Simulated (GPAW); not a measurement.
Here is a GPAW 26.7.0 calculation.

The input run.py:

```python
from ase.eos import EquationOfState
from ase.io import Trajectory, read
from ase.units import GPa
from gpaw import GPAW, PW

atoms = read('AlO.xyz')

traj = Trajectory('eos.traj', 'w')
volumes, energies = [], []
for x in [0.94, 0.96, 0.98, 1.0, 1.02, 1.04, 1.06]:
    a = atoms.copy()
    a.set_cell(atoms.cell * x**(1 / 3), scale_atoms=True)
    calc = GPAW(mode=PW(1600),
                xc='LDA',
                kpts={'size': (10, 10, 10), 'gamma': True},
                occupations={'name': 'fermi-dirac', 'width': 0.05},
                setups='hgh',
                nbands=-8,
                convergence={'density': 1e-05, 'energy': 1e-05},
                maxiter=150,
                txt=f'eos-{x:.2f}.txt')
    a.calc = calc
    energies.append(a.get_potential_energy(force_consistent=True))
    volumes.append(a.get_volume())
    p = -a.get_stress()[:3].mean() / GPa
    calc.write(f'eos-{x:.2f}.gpw')
    traj.write(a)
    print(f'{x:.2f} {volumes[-1]:10.4f} A^3 {energies[-1]:14.6f} eV {p:9.3f} GPa', flush=True)

v0, e0, B = EquationOfState(volumes, energies, eos='birchmurnaghan').fit()
print(f'V0 = {v0:.4f} A^3, E0 = {e0:.6f} eV, B0 = {B / GPa:.2f} GPa')
```

AlO.xyz

```xyz
2
Lattice="2.7691900000 0.0000000000 0.0000000000 0.0000000000 2.7691900000 0.0000000000 0.0000000000 0.0000000000 2.7691900000" Properties=species:S:1:pos:R:3 pbc="T T T"
Al     1.3845950000      1.3845950000      1.3845950000
O      0.0000000000      0.0000000000      0.0000000000
```

Potentials or basis: HGH pseudopotentials, pw.

Run with:

```console
$ OMP_NUM_THREADS=1 python run.py
```

Q: Predict the equilibrium volume.

A: 9.92 Å³/atom (rough: see the caveat).

Q: Predict the bulk modulus.

A: 134 GPa (rough).

Energy against volume, from the lowest point:
| volume (Å³/atom) | energy (meV/atom) |
| --- | --- |
| 9.981 | 0.00 |
| 10.193 | 2.59 |
| 10.405 | 9.06 |
| 10.618 | 18.44 |
| 10.830 | 30.91 |
| 11.042 | 45.23 |
| 11.255 | 63.08 |

Caveat: the minimum lies near or beyond the end of the volumes run; HGH potentials are hard and often keep d shells in the core, so these values are rough.

Run time: the LDA equation of state behind this (2 atoms in its input) took 3.1 min on one thread of Arm Neoverse V2. The host was shared with other jobs, which can slow a run.
